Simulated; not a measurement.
Tubes are rolled from the relaxed InSb monolayer (P3m1, bond 2.81 Å, gap on the mesh 0.69 eV), with In inside where it is buckled; atoms and period are relaxed, and energies count from the flat sheet.

Theory: DFT PBE, scalar-relativistic, plane waves, PAW.

Cutoff 420 eV, Gaussian smearing of 0.05 eV, energies at zero smearing, symmetry of each start kept, no spin polarisation.

| start | atoms | k mesh | excess energy (meV/atom) | period (Å) | mean diameter (Å) | gap on the mesh (eV) | highest filled level or Fermi level under vacuum (eV) |
| --- | --- | --- | --- | --- | --- | --- | --- |
| (4,0) | 16 | 1×1×6 | -93.6 | 7.614 | 6.45 | 0.90 | 5.01 |
| (5,5) | 20 | 1×1×10 | -77.0 | 4.605 | 13.10 | 0.84 | 4.84 |

Spin-orbit coupling is left out, which matters for the bands of heavy elements.

Run times: 3 timed runs behind this (PBE cell relaxation; inputs of 2 to 20 atoms) took 5.6 to 93 s of wall time each, on 4 threads of AMD EPYC 9R45 (Zen 5) or Arm Neoverse V1. The hosts were shared with other jobs. The program was a development build.
